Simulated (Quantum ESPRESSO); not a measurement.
# SiC (F-43m): phonons against volume, part 2 of 9

Which modes of SiC drive its thermal expansion?

Quantum ESPRESSO 7.5; DFT PBE, scalar-relativistic, plane waves, GBRV ultrasoft pseudopotentials.

So far. Step 2 (Probe on a coarse mesh): The start is under 3.0 GPa at this level and looks like an insulator or semiconductor on this mesh.

### Step 3. Relaxation

Phonons are second derivatives about a minimum, so cell and atoms are relaxed first, inside the symmetry of the start.

Contents of relax.in:

```
&control
   calculation = 'vc-relax'
   prefix = 'x'
   outdir = './tmp'
   pseudo_dir = './pseudo'
   tprnfor = .true.
   tstress = .true.
   forc_conv_thr = 2.0d-05
   etot_conv_thr = 1.0d-07
   nstep = 40
/
&system
   ibrav = 0
   nat = 2
   ntyp = 2
   ecutwfc = 45.0
   ecutrho = 270.0
   occupations = 'fixed'
   nbnd = 6
/
&electrons
   conv_thr = 1.0d-11
   mixing_beta = 0.7
   electron_maxstep = 100
/
&ions
/
&cell
   press_conv_thr = 0.1
/
ATOMIC_SPECIES
 Si     28.0850  Si.upf
 C      12.0110  C.upf
CELL_PARAMETERS angstrom
     0.000000000    2.179000000    2.179000000
     2.179000000    0.000000000    2.179000000
     2.179000000    2.179000000    0.000000000
ATOMIC_POSITIONS crystal
 Si     0.000000000   0.000000000   0.000000000
 C      0.250000000   0.250000000   0.250000000
K_POINTS automatic
 10 10 10 0 0 0
```

Run with:

```console
> OMP_NUM_THREADS=1 mpirun -n 4 pw.x -nk 4 -in relax.in > relax.out
```

Output:

```text
[banner, memory and clock lines left out]
Program PWSCF v.7.5

     Message from routine setup:
     using ibrav=0 with symmetry is DISCOURAGED, use correct ibrav instead

     G-vector sticks info

     bravais-lattice index     =            0
     lattice parameter (alat)  =       5.8233  a.u.
     unit-cell volume          =     139.6363 (a.u.)^3
     number of atoms/cell      =            2
     number of atomic types    =            2
     number of electrons       =         8.00
     number of Kohn-Sham states=            6
     kinetic-energy cutoff     =      45.0000  Ry
     charge density cutoff     =     270.0000  Ry
     scf convergence threshold =      1.0E-11
     mixing beta               =       0.7000
     number of iterations used =            8  plain     mixing
     energy convergence thresh.=      1.0E-07
     force convergence thresh. =      2.0E-05
     press convergence thresh. =      1.0E-01
     Exchange-correlation= SLA  PW   PBE  PBE
                           (   1   4   3   4   0   0   0)
     nstep                     =           40

     celldm(1)=   5.823326  celldm(2)=   0.000000  celldm(3)=   0.000000
     celldm(4)=   0.000000  celldm(5)=   0.000000  celldm(6)=   0.000000

     crystal axes: (cart. coord. in units of alat)
               a(1) = (   0.000000   0.707107   0.707107 )
               a(2) = (   0.707107   0.000000   0.707107 )
               a(3) = (   0.707107   0.707107   0.000000 )

     reciprocal axes: (cart. coord. in units 2 pi/alat)
               b(1) = ( -0.707107  0.707107  0.707107 )
               b(2) = (  0.707107 -0.707107  0.707107 )
               b(3) = (  0.707107  0.707107 -0.707107 )

     PseudoPot. # 1 for Si read from file:
     ./pseudo/Si.upf
     Pseudo is Ultrasoft + core correction, Zval =  4.0
     Using radial grid of  899 points,  6 beta functions with:
                l(1) =   0
                l(2) =   0
                l(3) =   1
                l(4) =   1
                l(5) =   2
                l(6) =   2
     Q(r) pseudized with  8 coefficients,  rinner =    0.900   0.900   0.900
                                                       0.900   0.900

     PseudoPot. # 2 for C  read from file:
     ./pseudo/C.upf
     Pseudo is Ultrasoft + core correction, Zval =  4.0
     Using radial grid of  721 points,  4 beta functions with:
                l(1) =   0
                l(2) =   0
                l(3) =   1
                l(4) =   1
     Q(r) pseudized with  8 coefficients,  rinner =    1.100   1.100   1.100

     atomic species   valence    mass     pseudopotential
     Si                4.00    28.08500     Si( 1.00)
     C                 4.00    12.01100     C ( 1.00)

     24 Sym. Ops. (no inversion) found

   Cartesian axes

     site n.     atom                  positions (alat units)
         1        Si     tau(   1) = (   0.0000000   0.0000000   0.0000000  )
         2        C      tau(   2) = (   0.3535534   0.3535534   0.3535534  )

     number of k points=    47
                       cart. coord. in units 2pi/alat
        k(    1) = (   0.0000000   0.0000000   0.0000000), wk =   0.0020000
        k(    2) = (   0.0707107   0.0707107  -0.0707107), wk =   0.0160000
        k(    3) = (   0.1414214   0.1414214  -0.1414214), wk =   0.0160000
        k(    4) = (   0.2121320   0.2121320  -0.2121320), wk =   0.0160000
        k(    5) = (   0.2828427   0.2828427  -0.2828427), wk =   0.0160000
        k(    6) = (  -0.3535534  -0.3535534   0.3535534), wk =   0.0080000
        k(    7) = (   0.1414214  -0.0000000   0.0000000), wk =   0.0120000
        k(    8) = (   0.2121320   0.0707107  -0.0707107), wk =   0.0480000
        k(    9) = (   0.2828427   0.1414214  -0.1414214), wk =   0.0480000
        k(   10) = (   0.3535534   0.2121320  -0.2121320), wk =   0.0480000
        k(   11) = (  -0.2828427  -0.4242641   0.4242641), wk =   0.0480000
        k(   12) = (  -0.2121320  -0.3535534   0.3535534), wk =   0.0480000
        k(   13) = (  -0.1414214  -0.2828427   0.2828427), wk =   0.0480000
        k(   14) = (  -0.0707107  -0.2121320   0.2121320), wk =   0.0480000
        k(   15) = (   0.0000000  -0.1414214   0.1414214), wk =   0.0240000
        k(   16) = (   0.2828427  -0.0000000   0.0000000), wk =   0.0120000
[...]
Dense  grid:    10417 G-vectors     FFT dimensions: (  32,  32,  32)

     Smooth grid:     5769 G-vectors     FFT dimensions: (  25,  25,  25)

     Initial potential from superposition of free atoms

     starting charge       7.9993, renormalised to       8.0000
     Starting wfcs are    8 randomized atomic wfcs

     per-process dynamical memory:    17.9 Mb

     Self-consistent Calculation

     iteration #  1     ecut=    45.00 Ry     beta= 0.70
     Davidson diagonalization with overlap
     ethr =  1.00E-02,  avg # of iterations =  3.1

     total energy              =     -20.96426541 Ry
     estimated scf accuracy    <       0.43319714 Ry

     iteration #  2     ecut=    45.00 Ry     beta= 0.70
     Davidson diagonalization with overlap
     ethr =  5.41E-03,  avg # of iterations =  2.0

     total energy              =     -21.09561186 Ry
     estimated scf accuracy    <       0.14492392 Ry

     iteration #  3     ecut=    45.00 Ry     beta= 0.70
     Davidson diagonalization with overlap
     ethr =  1.81E-03,  avg # of iterations =  1.7

     total energy              =     -21.11608649 Ry
     estimated scf accuracy    <       0.00213924 Ry

     iteration #  4     ecut=    45.00 Ry     beta= 0.70
     Davidson diagonalization with overlap
     ethr =  2.67E-05,  avg # of iterations =  4.3

     total energy              =     -21.11695558 Ry
     estimated scf accuracy    <       0.00110625 Ry

     iteration #  5     ecut=    45.00 Ry     beta= 0.70
     Davidson diagonalization with overlap
     ethr =  1.38E-05,  avg # of iterations =  2.2

     total energy              =     -21.11723860 Ry
     estimated scf accuracy    <       0.00004865 Ry

     iteration #  6     ecut=    45.00 Ry     beta= 0.70
     Davidson diagonalization with overlap
     ethr =  6.08E-07,  avg # of iterations =  2.9

     total energy              =     -21.11724528 Ry
     estimated scf accuracy    <       0.00000238 Ry

     iteration #  7     ecut=    45.00 Ry     beta= 0.70
     Davidson diagonalization with overlap
     ethr =  2.97E-08,  avg # of iterations =  3.5

     total energy              =     -21.11724694 Ry
     estimated scf accuracy    <       0.00000068 Ry

     iteration #  8     ecut=    45.00 Ry     beta= 0.70
     Davidson diagonalization with overlap
[...]
Pseudo is Ultrasoft + core correction, Zval =  4.0
     Using radial grid of  721 points,  4 beta functions with:
                l(1) =   0
                l(2) =   0
                l(3) =   1
                l(4) =   1
     Q(r) pseudized with  8 coefficients,  rinner =    1.100   1.100   1.100

     atomic species   valence    mass     pseudopotential
     Si                4.00    28.08500     Si( 1.00)
     C                 4.00    12.01100     C ( 1.00)

     24 Sym. Ops. (no inversion) found

   Cartesian axes

     site n.     atom                  positions (alat units)
         1        Si     tau(   1) = (  -0.0000000  -0.0000000   0.0000000  )
         2        C      tau(   2) = (   0.3551823   0.3551823   0.3551823  )

     number of k points=    47
                       cart. coord. in units 2pi/alat
[...]
k(   40) = (   0.0000000  -0.2815456   0.4223184), wk =   0.0480000
        k(   41) = (  -0.1407728  -0.5630912   0.7038639), wk =   0.0480000
        k(   42) = (  -0.0703864  -0.4927048   0.6334776), wk =   0.0960000
        k(   43) = (   0.0000000  -0.4223184   0.5630912), wk =   0.0480000
        k(   44) = (  -0.7038639   0.1407728  -0.0000000), wk =   0.0240000
        k(   45) = (  -0.1407728  -0.4223184   0.7038639), wk =   0.0480000
        k(   46) = (  -0.0703864  -0.3519320   0.6334776), wk =   0.0480000
        k(   47) = (  -0.7038639   0.2815456   0.0000000), wk =   0.0240000

     Dense  grid:    10777 G-vectors     FFT dimensions: (  32,  32,  32)

     Smooth grid:     5817 G-vectors     FFT dimensions: (  25,  25,  25)

     Initial potential from superposition of free atoms

     starting charge       7.9993, renormalised to       8.0000
     Starting wfcs are    8 randomized atomic wfcs

     per-process dynamical memory:    26.7 Mb

     Self-consistent Calculation

[...]
c_bands:  1 eigenvalues not converged
[...]
total energy              =     -21.11718924 Ry
[...]
iteration #  5     ecut=    45.00 Ry     beta= 0.70
     Davidson diagonalization with overlap
     ethr =  1.66E-05,  avg # of iterations =  2.3

     total energy              =     -21.11745714 Ry
     estimated scf accuracy    <       0.00000674 Ry

     iteration #  6     ecut=    45.00 Ry     beta= 0.70
     Davidson diagonalization with overlap
     ethr =  8.43E-08,  avg # of iterations =  3.4

     total energy              =     -21.11745814 Ry
     estimated scf accuracy    <       0.00000509 Ry

     iteration #  7     ecut=    45.00 Ry     beta= 0.70
     Davidson diagonalization with overlap
     ethr =  6.36E-08,  avg # of iterations =  2.0

     total energy              =     -21.11745946 Ry
     estimated scf accuracy    <       0.00000025 Ry

     iteration #  8     ecut=    45.00 Ry     beta= 0.70
     Davidson diagonalization with overlap
     ethr =  3.19E-09,  avg # of iterations =  1.7

     total energy              =     -21.11745949 Ry
     estimated scf accuracy    <          9.6E-09 Ry

     iteration #  9     ecut=    45.00 Ry     beta= 0.70
     Davidson diagonalization with overlap
     ethr =  1.20E-10,  avg # of iterations =  3.3

     total energy              =     -21.11745950 Ry
     estimated scf accuracy    <          4.9E-11 Ry

     iteration # 10     ecut=    45.00 Ry     beta= 0.70
     Davidson diagonalization with overlap
     ethr =  6.15E-13,  avg # of iterations =  4.0

     total energy              =     -21.11745950 Ry
     estimated scf accuracy    <          1.9E-12 Ry

     iteration # 11     ecut=    45.00 Ry     beta= 0.70
     Davidson diagonalization with overlap
     ethr =  1.00E-13,  avg # of iterations =  1.5

     total energy              =     -21.11745950 Ry
     estimated scf accuracy    <          4.8E-13 Ry

     iteration # 12     ecut=    45.00 Ry     beta= 0.70
     Davidson diagonalization with overlap
     ethr =  1.00E-13,  avg # of iterations =  1.0

     End of self-consistent calculation

          k = 0.0000 0.0000 0.0000 (   725 PWs)   bands (ev):

[...]
k = 0.2815 0.2815-0.2815 (   733 PWs)   bands (ev):

[...]
k = 0.1408-0.0000 0.0000 (   721 PWs)   bands (ev):

[...]
k = 0.2112 0.0704-0.0704 (   712 PWs)   bands (ev):

[...]
k = 0.2815 0.1408-0.1408 (   723 PWs)   bands (ev):

[...]
k = 0.3519 0.2112-0.2112 (   724 PWs)   bands (ev):

[...]
k = 0.0000-0.1408 0.1408 (   715 PWs)   bands (ev):

[...]
k = 0.2815-0.0000 0.0000 (   721 PWs)   bands (ev):

[...]
k = 0.3519 0.0704-0.0704 (   722 PWs)   bands (ev):

[...]
k = 0.4223 0.1408-0.1408 (   718 PWs)   bands (ev):

[...]
k = 0.0000-0.2815 0.2815 (   728 PWs)   bands (ev):

[...]
k = 0.4223-0.0000 0.0000 (   721 PWs)   bands (ev):

[...]
k = 0.4927 0.0704-0.0704 (   718 PWs)   bands (ev):

[...]
k = 0.5631-0.0000 0.0000 (   717 PWs)   bands (ev):

[...]
k =-0.7039 0.0000 0.0000 (   740 PWs)   bands (ev):

[...]
k = 0.2815 0.1408 0.0000 (   723 PWs)   bands (ev):

[...]
k = 0.3519 0.2112-0.0704 (   722 PWs)   bands (ev):

[...]
k =-0.2112-0.3519 0.4927 (   716 PWs)   bands (ev):

[...]
k = 0.4223 0.1408 0.0000 (   722 PWs)   bands (ev):

[...]
k =-0.2112-0.4927 0.6335 (   722 PWs)   bands (ev):

[...]
k =-0.1408-0.4223 0.5631 (   725 PWs)   bands (ev):

[...]
k =-0.0704-0.3519 0.4927 (   718 PWs)   bands (ev):

[...]
k = 0.0000-0.2815 0.4223 (   716 PWs)   bands (ev):

[...]
k =-0.1408-0.5631 0.7039 (   727 PWs)   bands (ev):

[...]
k =-0.0704-0.4927 0.6335 (   721 PWs)   bands (ev):

[...]
k = 0.0000-0.4223 0.5631 (   719 PWs)   bands (ev):

    -1.1538   2.2359   3.7780   6.3047  13.5407  17.8437

          k =-0.7039 0.1408-0.0000 (   724 PWs)   bands (ev):

    -0.9722   1.7318   5.5124   5.5212  11.8221  14.6789

          k =-0.1408-0.4223 0.7039 (   718 PWs)   bands (ev):

    -1.5891   2.5714   4.4940   5.8596  14.1883  17.4590

          k =-0.0704-0.3519 0.6335 (   724 PWs)   bands (ev):

    -1.0765   2.2262   4.1781   5.4794  14.4201  17.6720

          k =-0.7039 0.2815 0.0000 (   724 PWs)   bands (ev):

    -0.8438   2.1768   4.5483   4.7648  13.9577  17.2507

     highest occupied, lowest unoccupied level (ev):     9.2855   10.6673

!    total energy              =     -21.11745950 Ry
     estimated scf accuracy    <          5.9E-14 Ry

     The total energy is the sum of the following terms:
     one-electron contribution =       5.47281253 Ry
     hartree contribution      =       2.34478864 Ry
     xc contribution           =      -8.09983067 Ry
     ewald contribution        =     -20.83523000 Ry

     convergence has been achieved in  12 iterations

     Forces acting on atoms (cartesian axes, Ry/au):

     atom    1 type  1   force =     0.00000000   -0.00000000   -0.00000000
     atom    2 type  2   force =    -0.00000000   -0.00000000   -0.00000000

     Total force =     0.000000     Total SCF correction =     0.000000

     Computing stress (Cartesian axis) and pressure

          total   stress  (Ry/bohr**3)                   (kbar)     P=        0.07
   0.00000045  -0.00000000  -0.00000000            0.07       -0.00       -0.00
  -0.00000000   0.00000045   0.00000000           -0.00        0.07        0.00
  -0.00000000   0.00000000   0.00000045           -0.00        0.00        0.07

     XML data file, charge density, pseudopotentials, collected wavefunctions
```

Wall time 7.8 s (4 MPI ranks of Arm Neoverse V1, shared host).

Relaxation path:

```
step  energy less that of the first step (eV)  largest force (eV/Å)  volume (Å³)
   1                                   0.0000                0.0000        20.69
   2                                  -0.0026                0.0000        21.01
   3                                  -0.0027                0.0000        20.98
   4                                  -0.0027                0.0000        20.98
   5                                  -0.0029                0.0000        20.98
```

```
conventional cell, symmetrised  before  after  change
                         a (Å)   4.358  4.378  +0.5 %
                         b (Å)   4.358  4.378  +0.5 %
                         c (Å)   4.358  4.378  +0.5 %
              volume (Å³/atom)   10.35  10.49  +1.4 %
```

The relaxed structure:

```cif
data_structure
_symmetry_space_group_name_H-M 'P 1'
_symmetry_Int_Tables_number 1
_cell_length_a 3.0958
_cell_length_b 3.0958
_cell_length_c 3.0958
_cell_angle_alpha 60.000
_cell_angle_beta 60.000
_cell_angle_gamma 60.000
_cell_volume 20.98
loop_
_atom_site_label
_atom_site_type_symbol
_atom_site_fract_x
_atom_site_fract_y
_atom_site_fract_z
_atom_site_occupancy
Si1 Si 0.00000 0.00000 0.00000 1
C2 C 0.25000 0.25000 0.25000 1
```

This step gave:

* volume per atom: 10.49 Å³
* pressure: 0.007000 GPa
* gap on the k-mesh: 1.382 eV

After the last step pw.x solved the final cell once more on a basis chosen for it, which moves the energy without moving the atoms.

(Continued in part 3 of 9.)

[Logs are printed without paths, hosts, clocks, repeated set-up lines and the standing remarks that a program may print on its own settings, such as how far it seeks lower states.]

[Hosts, paths, dates, database ids (printed as entryN), source tags and the programs' standing remarks are cut or masked in the printed files.]

[A step with changed settings may run another functional than the one named; its input shows which.]

[Of the runs on displaced cells, only some may be shown.]
